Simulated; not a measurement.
# TiS (P-6m2): a series of runs, part 2 of 2

## (3) Single point, LDA+U, collinear spin, antiferromagnetic start (another cell of the same crystal, with 4 atoms)

Contents of input.yaml:

```yaml
crystal:
  lattice:
    - [-1.80432888, 3.1251893, 3.52187119]
    - [3.60865777, 0.0, 3.52187119]
    - [1.80432889, 3.1251893, 0.0]
  atoms:
    - { symbol: Ti, position: [0.0, 0.0, 0.0], spin: 1.0 }
    - { symbol: Ti, position: [0.5, 0.5, 0.5], spin: -1.0 }
    - { symbol: S, position: [0.0833333333, 0.4166666667, 0.25] }
    - { symbol: S, position: [0.5833333333, 0.9166666667, 0.75] }
hamiltonian:
  xc: lda
  pseudopotentials: { kind: paw }
  hubbard: { sites: [{ species: Ti, l: d, u_eff: 3.0 }] }
magnetization:
  spin_polarized: true
kpoints:
  mp_grid: { grid: [6, 6, 6] }
scf:
  occupations: { method: gaussian, width: 0.05 }
output:
  forces: true
  stress: true
  eigenvalues: true
```

Potentials or basis: built-in PAW.

Started as:

```
$ dft run input.yaml --threads 2 --pin off --max-ram 5632MiB --backend cpu --events-out ev --progress --plain --runs-dir out
```

Log:

```text
Warning: RAYON_NUM_THREADS=2 ignored (pool sized by the plan → 2); use --threads N
Ti: projections on atomic orbitals take those of the free atom [Ne] 3s2 3p6 3d2 4s2, of charge +0.00 (hamiltonian.pseudopotentials.projection_atoms); the dataset's partial waves leave at most 4.1e-7 of an orbital's norm unspanned inside its sphere
S: projections on atomic orbitals take those of the free atom [Ne] 3s2 3p4, of charge +0.00 (hamiltonian.pseudopotentials.projection_atoms); the dataset's partial waves leave at most 1.6e-7 of an orbital's norm unspanned inside its sphere
Engine: dft, x86_64-unknown-linux-gnu
Pseudopotentials: kind: paw
Pseudopotential: Ti, paw, valence charge 12, recommended cutoff 420 eV (normal), Ti.paw
Pseudopotential: S, paw, valence charge 6, recommended cutoff 420 eV (normal), S.paw
Functional definition: SPW92
  exchange = slater_x
  correlation = pw_c
Crystal: 4 atoms, lattice volume = 79.437 Å³
Basis set: ecut = 420 eV, 1535 PW (Γ)
Bands: 23, of which v1, the nominal top of the filled ones, is band 18 counted from 1 (17 counted from 0)
Symmetry: 4 space group operations
Space group: Imm2 (ITA 44), of the structure as read, at distance tolerance 4.3e-5 Å
Magnetic group: BNS 44.234 (UNI 332), of the structure as read, at distance tolerance 4.3e-5 Å
k-points: 46 of 216 (time reversal used)
Non-local potential: Ti, projectors of the file, l = 0: 3, l = 1: 2, l = 2: 3, l = 3: 1
Non-local potential: S, projectors of the file, l = 0: 2, l = 1: 2, l = 2: 2
PAW form: soft (Blöchl's): semilocal exchange-correlation on the pseudo side does not see the compensation charge
[... 126 lines left out ...]
  E_hartree    = 895.527277
  E_xc         = -382.318411
  E_vxc        = -414.278379  (∫ρ·V_xc dr)
  E_hubbard    = 2.741305  (on-site DFT+U / exact-exchange correction)
  E_vhub       = -2.528664  (the Hubbard potential's part of the band-sum identity)
  E_paw        = -3137.795021  (= ΣΔE_a)
  E_vpaw       = -356.661169  (= ΣTr[D̂ρ^β])
  E_aug_tail   = 0.000218  (compensation charges beyond the density's cutoff)
  E_ewald      = -2603.495136
  E_core_change = 0.958296  (= ΣΔE_core)
  E_smearing   = -0.000000  (= −TS)
  E_closure    = -0.000000  (closes the sum)
  Σ components = -6639.213696   (vs F -6639.213696, Δ=0.00e0)
--- Forces (eV/Å), atoms counted from 1 ---
  atom   1  Ti    -0.08695627    -0.14259615     0.00000000
  atom   2  Ti     0.08001808     0.14658872     0.00000000
  atom   3  S      0.00347126    -0.00199743    -0.00001320
  atom   4  S      0.00347126    -0.00199743     0.00001320
  max |Σ_I F_I| component: 4.33e-6 eV/Å
--- Stress (GPa, compression-positive) ---
       -9.654138      -0.078475       0.000000
       -0.078462      -9.744591       0.000000
        0.000000       0.000000     -18.125891
  P = ⅓ Tr σ = -12.5082 GPa (-125.082 kbar)
--- Band table (eV; the first three rows and the last of 136) ---
  k-point 0 ↑: bands = ["-48.2499", "-46.8606", "-24.8765", "-24.7697", "-24.7634", "-23.6106", "-23.3981", "-23.3022", "-4.6735", "-3.1475", "4.1411", "4.4956", "6.3216", "6.4000", "6.8807", "6.9653", "7.1874", "8.7538", "10.3655", "10.7165", "11.0600", "11.2146", "11.6091"]
  k-point 1 ↑: bands = ["-48.2493", "-46.8602", "-24.8854", "-24.7684", "-24.7639", "-23.6202", "-23.3972", "-23.3031", "-4.4588", "-3.1425", "4.3004", "4.5662", "5.8180", "5.8956", "6.2397", "6.7568", "7.6308", "8.6921", "10.4088", "10.9685", "11.1381", "11.5942", "11.7451"]
  k-point 2 ↑: bands = ["-48.2481", "-46.8589", "-24.9037", "-24.7660", "-24.7642", "-23.6399", "-23.3954", "-23.3045", "-3.9325", "-3.1777", "4.6379", "4.7747", "4.8382", "5.0076", "5.6285", "6.3812", "7.9575", "8.5979", "10.4421", "10.8055", "11.2191", "11.7229", "11.9823"]
  k-point 67 ↓: bands = ["-48.2479", "-46.8626", "-24.8771", "-24.7726", "-24.7653", "-23.6111", "-23.4006", "-23.3040", "-3.8134", "-3.6450", "2.7693", "3.3309", "6.6551", "6.6562", "7.3948", "7.3996", "7.4387", "8.3908", "10.1208", "10.7925", "10.9381", "11.4124", "11.7489"]
Occupation matrices written to <dir>
```

occupation_matrices:

```text
# The occupation matrices of the corrected shells as a run of the program 0.0.0 ended. An entry of
# hamiltonian.hubbard.sites starts from them by `starting_ns: <path of this file>`, where that key's refused
# combinations let it.
# Free energy -6639.213696 eV.
# projection_atom_Ti: [Ne] 3s2 3p6 3d2 4s2
[... 40 lines left out ...]
  site1_d_down:
    matrix:
      - [0.8982151174281228, -6.938893903907228e-18, -2.7755575615628914e-17, -0.11210321762703498, 0.03767505370166119]
      - [-6.938893903907228e-18, 0.15400207252206985, -0.0019539969776523683, -2.0816681711721685e-17, -1.1102230246251565e-16]
      - [-2.7755575615628914e-17, -0.0019539969776523683, 0.15279734737161912, 2.3852447794681098e-17, 2.42861286636753e-17]
      - [-0.11210321762703498, -2.0816681711721685e-17, 2.3852447794681098e-17, 0.16249324994311018, 0.18369804887373148]
      - [0.03767505370166119, -1.1102230246251565e-16, 2.42861286636753e-17, 0.18369804887373148, 0.8597028272751768]
```

Wall time 4.2 min (2 threads of Intel Xeon Platinum 8175M at 2.50GHz (Skylake/Cascade Lake), shared host); peak memory 0.86 GiB.

What came out:

- Free energy: -6639.2137 eV
- Pressure: -12.5 GPa
- Largest force: 0.167 eV/Å
- Band gap on the k mesh: 1.00 eV
- Net moment: 0.00 μB per cell
- Absolute moment: 3.60 μB per cell
- Site moments: Ti +1.46, -1.46; S +0.00 μB

Forces on the atoms (eV/Å):
```
Ti  -0.087 -0.143  0.000
Ti   0.080  0.147  0.000
S    0.003 -0.002  0.000
S    0.003 -0.002  0.000
```

Stress tensor (GPa, compression positive):
```
 -9.65  -0.08   0.00
 -0.08  -9.74   0.00
  0.00   0.00 -18.13
```

Levels at points of the mesh, in eV from the valence-band top:
Spin up:
```csv
k point,band 15,band 16,band 17,band 18,band 19,band 20,band 21,band 22
"(0.00, 0.00, 0.00)",-1.87,-1.79,-1.57,0.00,1.61,1.96,2.31,2.46
"(0.00, 0.00, -0.50)",-3.23,-3.12,-0.64,-0.24,1.65,1.94,2.50,2.97
"(0.00, -0.50, 0.00)",-2.11,-1.89,-0.83,-0.29,1.48,1.79,2.31,2.63
"(0.00, -0.50, -0.50)",-2.09,-2.07,-1.09,-0.72,1.83,2.15,2.17,2.97
"(-0.50, 0.00, -0.50)",-2.08,-2.05,-1.44,-0.23,1.11,2.09,2.63,3.04
"(-0.50, -0.50, 0.00)",-1.36,-1.35,-1.32,-0.36,1.37,2.04,2.18,2.66
```
Spin down:
```
             k point  band 14  band 15  band 16  band 17  band 18  band 19  band 20  band 21  band 22  band 23
  (0.00, 0.00, 0.00)    -2.35    -1.87    -1.79    -1.57     0.00     1.61     1.96     2.31     2.46     2.86
 (0.00, 0.00, -0.50)    -3.51    -3.23    -3.12    -0.64    -0.24     1.65     1.94     2.50     2.97     3.10
 (0.00, -0.50, 0.00)    -3.40    -2.11    -1.89    -0.83    -0.29     1.48     1.79     2.31     2.63     3.22
(0.00, -0.50, -0.50)    -2.44    -2.08    -2.05    -1.44    -0.23     1.11     2.09     2.63     3.04     3.27
(-0.50, 0.00, -0.50)    -2.43    -2.09    -2.07    -1.09    -0.72     1.83     2.15     2.17     2.97     3.29
(-0.50, -0.50, 0.00)    -2.10    -1.36    -1.35    -1.32    -0.36     1.37     2.04     2.18     2.66     3.00
```

Eigenvalues of the final occupation matrices:
```
  site  spin  trace               eigenvalues
site 1     1   2.23  0.10 0.15 0.16 0.90 0.92
site 1     2   0.44  0.07 0.07 0.08 0.11 0.12
site 2     1   0.44  0.06 0.07 0.08 0.11 0.12
site 2     2   2.23  0.10 0.15 0.16 0.90 0.92
```

Caveat: the magnetic or orbital state may not be the lowest; the PAW data sets come from PBE, with cores solved anew for the run's functional, which leaves a small shift of forces and pressure. The state reached can hang on the start; a lower one may exist.

## (4) Single point, r2SCAN+U, collinear spin, antiferromagnetic start (another cell of the same crystal, with 4 atoms)

Edit input.yaml of step 3 so:

```diff
@@ -11,5 +11,5 @@
 hamiltonian:
-  xc: lda
+  xc: r2scan
   pseudopotentials: { kind: paw }
-  hubbard: { sites: [{ species: Ti, l: d, u_eff: 3.0 }] }
+  hubbard: { sites: [{ species: Ti, l: d, u_eff: 8.0 }] }
 magnetization:
@@ -24 +24,5 @@
   eigenvalues: true
+  write_density: true
+  write_potential: true
+  elf: true
+  volumetric_format: npy
```

Started as:

```
$ dft run input.yaml --threads 2 --pin off --max-ram 5632MiB --backend cpu --events-out ev --progress --plain --runs-dir out
```

It took 2.4 min on 2 threads of Intel Xeon Platinum 8175M at 2.50GHz (Skylake/Cascade Lake), shared host; peak memory 1.1 GiB.

Results (log left out):

| Quantity | Value |
| --- | --- |
| Free energy | -6819.7763 eV |
| Pressure | 5.4 GPa |
| Largest force | 0.181 eV/Å |
| Band gap on the k mesh | 2.55 eV |
| Net moment | 0.00 μB per cell |
| Absolute moment | 4.02 μB per cell |
| Site moments | Ti +1.68, -1.68; S -0.00 μB |

Forces on the atoms (eV/Å):
```
Ti  -0.157  0.090  0.000
Ti  -0.157  0.090  0.000
S    0.157 -0.090  0.000
S    0.157 -0.090  0.000
```

Stress tensor (GPa, compression positive):
```
 8.50 -0.26  0.00
-0.26  8.20  0.00
 0.00  0.00 -0.61
```

Levels at points of the mesh, in eV from the valence-band top:
Spin up:
| k point | band 15 | band 16 | band 17 | band 18 | band 19 | band 20 | band 21 | band 22 |
| --- | --- | --- | --- | --- | --- | --- | --- | --- |
| (0.00, 0.00, 0.00) | -1.37 | -1.34 | -0.77 | 0.00 | 2.97 | 3.46 | 5.45 | 5.80 |
| (0.00, 0.00, -0.50) | -2.67 | -2.37 | -2.04 | -1.74 | 3.84 | 4.26 | 5.62 | 5.70 |
| (0.00, -0.50, 0.00) | -1.92 | -1.37 | -1.05 | -1.03 | 4.46 | 5.13 | 5.16 | 5.69 |
| (0.00, -0.50, -0.50) | -2.77 | -1.39 | -1.36 | -1.12 | 2.55 | 4.58 | 5.32 | 5.59 |
| (-0.50, -0.50, 0.00) | -1.47 | -1.13 | -0.42 | -0.41 | 4.71 | 4.98 | 5.26 | 5.53 |
Spin down:
```tsv
k point	band 15	band 16	band 17	band 18	band 19	band 20	band 21	band 22
(0.00, 0.00, 0.00)	-1.37	-1.34	-0.77	0.00	2.97	3.46	5.45	5.80
(0.00, 0.00, -0.50)	-2.67	-2.37	-2.04	-1.74	3.84	4.26	5.62	5.70
(0.00, -0.50, 0.00)	-1.92	-1.37	-1.05	-1.03	4.46	5.13	5.16	5.69
(0.00, -0.50, -0.50)	-2.77	-1.39	-1.36	-1.12	2.55	4.58	5.32	5.59
(-0.50, -0.50, 0.00)	-1.47	-1.13	-0.42	-0.41	4.71	4.98	5.26	5.53
```

Eigenvalues of the final occupation matrices:
| site | spin | trace | eigenvalues |
| --- | --- | --- | --- |
| site 1 | 1 | 2.18 | 0.04 0.08 0.08 0.99 0.99 |
| site 1 | 2 | 0.23 | 0.02 0.03 0.03 0.07 0.07 |
| site 2 | 1 | 0.23 | 0.02 0.03 0.03 0.07 0.07 |
| site 2 | 2 | 2.18 | 0.04 0.08 0.08 0.99 0.99 |

Caveat: the magnetic or orbital state may not be the lowest; the PAW data sets come from PBE, with cores solved anew for the run's functional, which leaves a small shift of forces and pressure. The state reached can hang on the start; a lower one may exist.

## (5) Summary

| level | spin | U | cutoff (eV) | gap on the mesh (eV) | pressure (GPa) | moment (μB) | largest force (eV/Å) |
| --- | --- | --- | --- | --- | --- | --- | --- |
| LDA+U | collinear, ferrimagnetic start | Ti d U = 3 eV | 420 | 1.00 | -12.5 | 0.00 | 0.17 |
| LDA+U | collinear, antiferromagnetic start | Ti d U = 3 eV | 420 | 1.00 | -12.5 | 0.00 | 0.17 |
| r2SCAN+U | collinear, antiferromagnetic start | Ti d U = 8 eV | 500 | 2.55 | 5.4 | 0.00 | 0.18 |

Alike in all rows: task single point; potentials or basis built-in PAW; cell another cell of the same crystal, with 4 atoms; k mesh 6 × 6 × 6; smearing gaussian 0.05 eV.

Caveats: the magnetic or orbital state may not be the lowest; the PAW data sets come from PBE, with cores solved anew for the run's functional, which leaves a small shift of forces and pressure.

Absolute energies hang on the potentials; compare differences alone.
